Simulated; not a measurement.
This input for antiNiAs-structured GdS was spoiled on purpose:

```yaml
crystal:
  lattice:
    - [3.881137928193, 0.0, 0.0]
    - [-1.940568964096, 3.361164041406, 0.0]
    - [0.0, 0.0, 6.8273229095]
  atoms:
    - { symbol: GDx, position: [0.3333333333333, 0.6666666666667, 0.25], spin: 7.0 }
    - { symbol: Gd, position: [0.6666666666667, 0.3333333333333, 0.75], spin: -7.0 }
    - { symbol: S, position: [0.0, 0.0, 3.626e-07] }
    - { symbol: S, position: [0.0, 0.0, 0.4999996374] }
basis:
  ecutwfc: 420
  ecutrho_ratio: 4
kpoints:
  mp_grid: { grid: [10, 10, 6] }
hamiltonian:
  xc: pbe
scf:
  occupations: { method: gaussian, width: 0.05 }
  max_iter: 50
output:
  forces: true
  stress: true
magnetization:
  spin_polarized: true
```

Launched as:
```sh
dft run input.yaml --threads 2 --pin off --max-ram 2662MiB --backend cpu --events-out ev --progress --plain --runs-dir out
```

Task: What is wrong with it?

Result: An unknown element. Against the sound input: crystal.atoms[0].symbol: "Gd" → "GDx" (the cap on iterations is only a precaution).

What the program printed:

```
Error: YAML parse error: error: line 7 column 17: `GDx` is not an element symbol (H … Og, case-exact)
```

The input was refused before any iteration. Run time: 0.02 s on 2 threads of Arm Neoverse V1, with other jobs on the host, peak memory 0.02 GiB. The run before the change (PBE, 420 eV, 10×10×6 mesh) gave:

```tsv
run	P (GPa)	gap on the mesh (eV)	cell moment (μB)	largest force component (eV/Å)
sound	0.0	metal	0.00	0.000
```

The two runs also differ in their start: the sound one had the moments 7.65, -7.65, 0.00, 0.00 μB typed, and went on from the state of an earlier run.

This is a trial structure: such lanthanide and actinide compounds mostly take the rock-salt structure.

Of that run: Without a U the 4f levels of Gd lie too near the Fermi level, so their share of the states there, and what hangs on it, is overstated.
